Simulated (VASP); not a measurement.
# LiH: G0W0 on PBE

LiH, Fm-3m (no. 225), 2 atoms in the cell. PBE, GW; PAW potentials Li_GW, H_GW (PBE set).

GW scheme: G0W0; Iterations: 1; Orbital cutoff (eV): 500; Response cutoff (eV): 200; Empty bands, in units of the plane waves under the response cutoff: 2; Frequency points: 144.

## Input

INCAR.step1:
```
SYSTEM = LiH
PREC = Accurate ; ENCUT = 500
ISMEAR = 0 ; SIGMA = 0.05
LASPH = .True. ; LREAL = .False.
GGA = PE ; ALGO = Normal
EDIFF = 1E-8 ; NELM = 150
LWAVE = .True. ; LCHARG = .False.
```

INCAR.step2, as INCAR.step1 but for:
```
- ALGO = Normal
- NELM = 150
+ ALGO = Exact
+ NELM = 1
+ ISTART = 1
+ NBANDS = 216
+ LOPTICS = .True.
```

INCAR.step3:
```
SYSTEM = LiH
PREC = Accurate ; ENCUT = 500
ISMEAR = 0 ; SIGMA = 0.05
LASPH = .True. ; LREAL = .False.
GGA = PE ; ALGO = EVGW0
NBANDS = 216 ; NBANDSGW = 5
ENCUTGW = 200 ; NOMEGA = 144
PRECFOCK = Normal ; ISTART = 1
LWAVE = .False. ; LCHARG = .False.
NELMGW = 1 ; OMEGAMAX = 20
```

KPOINTS:
```
Automatic mesh
0
Gamma
  6 6 6
  0 0 0
```

POSCAR:
```
LiH
1.0
    0.0000000000      2.0367500000      2.0367500000
    2.0367500000      0.0000000000      2.0367500000
    2.0367500000      2.0367500000      0.0000000000
Li H
1 1
Direct
    0.0000000000      0.0000000000      0.0000000000
    0.5000000000      0.5000000000      0.5000000000
```

Commands (each step's output is kept before the next begins):
```
cat potpaw_PBE.64/Li_GW/POTCAR potpaw_PBE.64/H_GW/POTCAR > POTCAR
cp INCAR.step1 INCAR
mpirun -np 4 vasp_std > vasp.out
cp INCAR.step2 INCAR
mpirun -np 4 vasp_std > vasp.out
cp INCAR.step3 INCAR
mpirun -np 4 vasp_std > vasp.out
```

## Result

- Quasiparticle gap on the mesh (eV): 5.03
- Gap of the starting point on the mesh (eV): 3.02
- Quasiparticle gap at the zone centre (eV): 22.63
- Starting gap at the zone centre (eV): 20.76
- Correction of the gap between the band edges on the mesh (eV): 2.01
- Shift of the valence top (eV): -1.44
- Shift of the conduction bottom (eV): 0.57
- Z of the valence top at the zone centre: 0.66

Levels near the gap:

| k point | band | start (eV) | quasiparticle (eV) |
|---|---|---|---|
| 0 0 0 | 1 | -8.03 | -9.51 |
| 0 0 0 | 2 | 12.73 | 13.12 |
| 0 0 0 | 3 | 14.66 | 15.61 |
| 0 0 0 | 4 | 14.66 | 15.61 |
| 0 0 0 | 5 | 14.66 | 15.61 |
| 0.5 0.5 0 | 1 | -2.75 | -4.19 |
| 0.5 0.5 0 | 2 | 0.26 | 0.84 |
| 0.5 0.5 0 | 3 | 7.84 | 8.63 |
| 0.5 0.5 0 | 4 | 7.84 | 8.63 |
| 0.5 0.5 0 | 5 | 10.94 | 10.88 |

VASP 6.6.1 took 57 s on 4 cores (Intel Xeon 6975P-C (Granite Rapids)), a shared host.
